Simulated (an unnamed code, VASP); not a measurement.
## Co (0001): VASP beside the unnamed code

Wanted: the spread between two codes on one cell, functional and k mesh. The cell is taken from a series of runs on this material, whose earlier steps may have relaxed, scaled, displaced or heated it; both programs get it as it stands.

Calculated with the unnamed code; plane waves, with VASP 6.6.1 beside it; PBE.

**1. Starting point**

The cell holds 10 atoms: 10 Co. Cell: a = 2.510 Å, b = 2.510 Å, c = 36.320 Å, α = 90.0°, β = 90.0°, γ = 60.0°. Vacuum lies along c.

**2. The unnamed code: single point, PBE, pair 1**

The unnamed code runs on its default PAW (the set named soft_2) files.

With cell and atoms fixed, the geometry can't cause a difference; cores, projectors, grids and the points listed under the comparison can.

The input, input.yaml:

```yaml
crystal:
  lattice:
    - [2.51, 0.0, 0.0]
    - [1.255, 2.1737237635, 0.0]
    - [0.0, 0.0, 36.32049]
  atoms:
    - { symbol: Co, position: [0.6666666667, 0.6666666667, 0.2477940138], spin: 1.7 }
    - { symbol: Co, position: [0.0, 0.0, 0.3038397885], spin: 1.7 }
    - { symbol: Co, position: [0.6666666667, 0.6666666667, 0.3598855632], spin: 1.7 }
    - { symbol: Co, position: [0.0, 0.0, 0.4159313379], spin: 1.7 }
    - { symbol: Co, position: [0.6666666667, 0.6666666667, 0.4719771126], spin: 1.7 }
    - { symbol: Co, position: [0.0, 0.0, 0.5280228874], spin: 1.7 }
    - { symbol: Co, position: [0.6666666667, 0.6666666667, 0.5840686621], spin: 1.7 }
    - { symbol: Co, position: [0.0, 0.0, 0.6401144368], spin: 1.7 }
    - { symbol: Co, position: [0.6666666667, 0.6666666667, 0.6961602115], spin: 1.7 }
    - { symbol: Co, position: [0.0, 0.0, 0.7522059862], spin: 1.7 }
magnetization:
  spin_polarized: true
kpoints:
  mp_grid: { grid: [19, 19, 1] }
hamiltonian:
  xc: pbe
scf:
  occupations: { method: fermi_dirac, width: 0.1 }
  convergence: { dr2_threshold: 1.0e-09 }
efield:
  axis: 3
  dipole_correction: true
  ramp_position: 0.97
  ramp_width: 0.06
output:
  write_potential: true
  write_density: true
  volumetric_format: npy
```

Started as:

```sh
$ dft run input.yaml --threads 4 --pin off --max-ram 6144MiB --backend cpu --events-out ev --progress --plain --runs-dir out
```

Numbers of over 12 decimals in the logs are rounded to 6 here.

Log:

```text
Engine: dft, x86_64-unknown-linux-gnu
Pseudopotentials: kind: paw
Pseudopotential: Co, paw, valence charge 17, recommended cutoff 420 eV (normal), Co.paw
Functional definition: PBE
  parameter kappa = 0.804
  parameter beta = 0.066725
  exchange = pbe_x(kappa = kappa, mu = beta*pi^2/3)
  correlation = pbe_c(beta = beta)
Crystal: 10 atoms, lattice volume = 198.166 Å³
Basis set: ecut = 420 eV, 3883 PW (Γ)
Bands: 113, of which v1, the nominal top of the filled ones, is band 85 counted from 1 (84 counted from 0)
Symmetry: 6 space group operations
k-points: 40 of 361 (time reversal used)
Non-local potential: Co, projectors of the file, l = 0: 3, l = 1: 2, l = 2: 3, l = 3: 1
PAW form: soft (Blöchl's): semilocal exchange-correlation on the pseudo side does not see the compensation charge
PAW one-centre angular grid: Co, 590 points (default); XC on 64 Gauss nodes
Initial density: superposition of atomic densities (neutral atoms: chi_scale 0, normalization atom)
Starting moments: Σ|m| = 17 μB on 10 of 10 sites
Initial wavefunctions: pseudopotential atomic-orbital guess
Functional: x = pbe(κ = 0.804, μ = 0.219515), c = pbe(β = 0.066725)
SCF iter   1: F=—  HF=-51256.485328 eV  |F-HF|=—  |Δ(HF+E_count)|=         —  Δρ=7.89e-2 (↑1.69e-2 ↓7.89e-2)  dr2=1.99e1  dr2_m=2.90e0  M=17.588 μB ∫|m|=18.218 μB  β_m=1.00  ethr=3.10e-3  p=0.000 e·Å  D=9.83e-13 V/Å  ΔV_dip=-0.00 eV  dr2_dipole=2.52e-8  V_vac-E_F(+/−)=7.63/7.63 eV  ⟨swp⟩=7.7  Hψ=38866  notcnv=0  defer=405
Mixer restart at iter 1: flushing history
efield: sawtooth ramp at fractional position 0.9700 (set: `efield.ramp_position`, or a place that a band, a saddle search or an elastic batch's reference lends), width 0.0600; the density the first Hamiltonian is built on has a dipole p = 0.000 e·Å; the dipole correction subtracts the counter field D = 9.83e-13 V/Å, which shifts the + side's vacuum level by -0.00 eV against the − side's; the planar-averaged density in the ramp window peaks in size at 4.4e-6 e/Å³
preconditioner: auto → LDOS  [metal: Δε(μ)=0.004 eV  Ē_g=7.689 eV  σ=0.100 eV  W_gap=0.01  n_scr=30 (ndim 8)  ℏωp=25.0 eV  f_vac=0.410  D(μ)=10.03/eV (n_scr^D=100)]
spin=Collinear: LDOS preconditioning applied to the charge; magnetization (m = ρ↑ − ρ↓) channel mixes plain (no charge-response kernel on spin).
SCF iter   2: F=—  HF=-51253.743090 eV  |F-HF|=—  |Δ(HF+E_count)|=    2.74e0  Δρ=1.84e-2 (↑1.84e-2 ↓9.09e-3)  dr2=7.45e-1  dr2_m=2.74e-1  M=17.533 μB ∫|m|=18.917 μB  β_m=0.33  ethr=3.10e-3  p=-0.000 e·Å  D=-1.60e-5 V/Å  ΔV_dip=0.00 eV  dr2_dipole=5.62e-7  V_vac-E_F(+/−)=6.51/6.51 eV  ⟨swp⟩=2.5  Hψ=15423  notcnv=0  defer=693
density mixer auto → msr1: a metal under ldos (density of states about μ 2.98 of a free-electron gas's, 30 screened modes)
SCF iter   3: F=—  HF=-51256.759017 eV  |F-HF|=—  |Δ(HF+E_count)|=    3.02e0  Δρ=7.70e-3 (↑7.70e-3 ↓6.93e-3)  dr2=1.44e-1  dr2_m=7.66e-2  M=17.258 μB ∫|m|=18.787 μB  β_m=0.48  ethr=4.38e-4  p=-0.000 e·Å  D=-1.56e-5 V/Å  ΔV_dip=0.00 eV  dr2_dipole=1.48e-7  V_vac-E_F(+/−)=6.00/5.99 eV  ⟨swp⟩=2.7  Hψ=14944  notcnv=0  defer=702
SCF iter   4: F=—  HF=-51259.463179 eV  |F-HF|=—  |Δ(HF+E_count)|=    2.70e0  Δρ=7.97e-3 (↑5.89e-3 ↓7.97e-3)  dr2=2.70e-1  dr2_m=3.47e-2  M=16.906 μB ∫|m|=18.569 μB  β_m=0.51  ethr=8.49e-5  p=-0.000 e·Å  D=-6.20e-6 V/Å  ΔV_dip=0.00 eV  dr2_dipole=8.13e-8  V_vac-E_F(+/−)=5.36/5.36 eV  ⟨swp⟩=2.6  Hψ=18089  notcnv=0  defer=703
SCF iter   5: F=—  HF=-51259.971820 eV  |F-HF|=—  |Δ(HF+E_count)|=   5.09e-1  Δρ=3.32e-3 (↑3.32e-3 ↓3.10e-3)  dr2=6.45e-2  dr2_m=1.69e-3  M=16.776 μB ∫|m|=18.412 μB  β_m=0.62  ethr=8.49e-5  p=-0.000 e·Å  D=-2.18e-6 V/Å  ΔV_dip=0.00 eV  dr2_dipole=2.42e-8  V_vac-E_F(+/−)=5.24/5.24 eV  ⟨swp⟩=2.1  Hψ=16542  notcnv=0  defer=711
SCF iter   6: F=—  HF=-51260.098949 eV  |F-HF|=—  |Δ(HF+E_count)|=   1.27e-1  Δρ=1.54e-3 (↑1.54e-3 ↓1.36e-3)  dr2=1.18e-2  dr2_m=5.85e-4  M=16.713 μB ∫|m|=18.374 μB  β_m=0.81  ethr=3.80e-5  p=-0.000 e·Å  D=-2.31e-6 V/Å  ΔV_dip=0.00 eV  dr2_dipole=5.64e-9  V_vac-E_F(+/−)=5.15/5.15 eV  ⟨swp⟩=2.2  Hψ=16683  notcnv=0  defer=715
SCF iter   7: F=—  HF=-51260.146896 eV  |F-HF|=—  |Δ(HF+E_count)|=   4.79e-2  Δρ=1.30e-3 (↑1.30e-3 ↓1.05e-3)  dr2=1.01e-2  dr2_m=2.24e-4  M=16.633 μB ∫|m|=18.338 μB  β_m=0.60  ethr=6.92e-6  p=0.000 e·Å  D=1.03e-6 V/Å  ΔV_dip=-0.00 eV  dr2_dipole=1.09e-8  V_vac-E_F(+/−)=5.02/5.02 eV  ⟨swp⟩=2.7  Hψ=17960  notcnv=0  defer=749
SCF iter   8: F=—  HF=-51260.144212 eV  |F-HF|=—  |Δ(HF+E_count)|=   2.68e-3  Δρ=2.52e-4 (↑2.52e-4 ↓2.45e-4)  dr2=6.25e-4  dr2_m=2.44e-5  M=16.630 μB ∫|m|=18.339 μB  β_m=0.55  ethr=5.94e-6  p=-0.000 e·Å  D=-5.09e-7 V/Å  ΔV_dip=0.00 eV  dr2_dipole=2.25e-11  V_vac-E_F(+/−)=5.00/5.00 eV  ⟨swp⟩=2.2  Hψ=14624  notcnv=0  defer=753
[...]
SCF iter  18: F=-51260.144506 eV  HF=-51260.144506 eV  |F-HF|=5.24e-10  |Δ(HF+E_count)|=   4.29e-9  Δρ=2.16e-7 (↑1.44e-7 ↓2.16e-7)  dr2=4.02e-10  dr2_m=9.31e-12  M=16.633 μB ∫|m|=18.343 μB  ethr=1.00e-12  p=0.000 e·Å  D=3.16e-9 V/Å  ΔV_dip=-0.00 eV  dr2_dipole=1.85e-13  V_vac-E_F(+/−)=4.98/4.98 eV  ⟨swp⟩=11.0  Hψ=39375  notcnv=0
SCF 1 converged in 18 iterations: F = -51260.144506 eV  dr2 = 4.02e-10
  greatest PAW one-centre occupation: 1.002 electrons in one spin orbital (limit 2), on the Co atom at site 9 (counted from 0), in its partial waves of l = 1
WARN: The output density's exchange-correlation potential varies sharply where the density is thin. Do not read a vacuum level from v_tot or v_xc, or from such a field of the output density. On a cell that repeats whose density bears no net charge and no dipole along the vacuum's axis use v_es (v_loc + v_h of the components); under efield.dipole_correction with no amplitude use v_es + v_field, which holds any externa [...]
SCF converged after 18 iterations
Magnetization: 16.6331 μB (93.3166 up, 76.6834 down)
Absolute magnetization: 18.3483 μB (∫|ρ↑−ρ↓|, with the PAW one-centre terms)
Spin contamination: 0.3305 ħ² per cell (⟨S²⟩ above its minimum at these occupations)
Per-site moments (μB) at R_I (Å): [(1.816884, 1.030734), (1.748595, 1.030734), (1.707193, 1.030734), (1.712374, 1.030734), (1.710174, 1.030734), (1.710174, 1.030734), (1.712374, 1.030734), (1.707193, 1.030734), (1.748595, 1.030734), (1.816884, 1.030734)]
Free energy (F): -51260.144506 eV
Harris-Foulkes:  -51260.144506 eV  (|F-HF|=5.24e-10)
Internal energy: -51259.813470 eV  (E = F + TS)
E sigma→0 (E₀):  -51259.978988 eV
Entropy (-TS):   -0.331036 eV (-33.104 meV/atom)
Fermi energy:    8.068259 eV
Dipole field:    D = 0.000001 V/Å  (p = 0.000001 e·Å, saw-weighted, corrected)
Work function:   Φ+ = 4.9795 eV   Φ− = 4.9795 eV
Levels:          The Fermi level and band energies are counted from a zero that moves with the ramp; work functions are not
--- Per-component energies (eV) ---
  E_band       = -4238.033303
  E_kinetic    = 4524.951542
  E_local      = -594584.715727  (includes V_loc(G=0)·N_el)
  E_nonlocal   = 4546.790147
  E_hartree    = 294104.056516
  E_xc         = -1584.276644
  E_vxc        = -2043.918322  (∫ρ·V_xc dr)
  E_paw        = -15154.082918  (= ΣΔE_a)
  E_vpaw       = -4889.268127  (= ΣTr[D̂ρ^β])
  E_aug_tail   = 0.000805  (compensation charges beyond the density's cutoff)
  E_efield     = 0.000000  (sawtooth field / dipole correction)
  E_vefield    = 0.000000  (∫n·V_field dr)
  E_ewald      = 256887.462810
  E_smearing   = -0.331036  (= −TS)
  E_closure    = 0.000000  (closes the sum)
  Σ components = -51260.144506   (vs F -51260.144506, Δ=0.00e0)
--- Band table (eV; the first three rows and the last of 80) ---
  k-point 0 ↑: bands = [... 81 lower, 6.2727, 6.4358, 6.4358, 6.6186, 6.6186, 6.7951, 6.7951, 6.9353, ... 24 higher]
  k-point 1 ↑: bands = [... 81 lower, 6.2556, 6.4216, 6.4226, 6.5362, 6.6084, 6.6343, 6.7508, 6.7880, ... 24 higher]
  k-point 2 ↑: bands = [... 81 lower, 6.1898, 6.2190, 6.3518, 6.3931, 6.4633, 6.5840, 6.5849, 6.7656, ... 24 higher]
  k-point 39 ↓: bands = [... 81 lower, 8.9211, 8.9759, 9.0348, 9.0567, 9.0654, 9.1028, 9.1081, 9.1571, ... 24 higher]
```

Elapsed: 4.2 min, on 4 threads of AMD EPYC 7R43 (Zen 3), shared host.

[end of part 1 of 3]

[Lines on the potential files, build, host, timing and source positions are cut from VASP's logs without a mark.]

[Logs are printed without paths, hosts, clocks, repeated set-up lines and the standing remarks that a program may print on its own settings, such as how far it seeks lower states.]

[Hosts, paths, dates, database ids (printed as entryN), source tags and the programs' standing remarks are cut or masked in the printed files.]

[VASP runs that did not converge can be left out without a line of their own.]
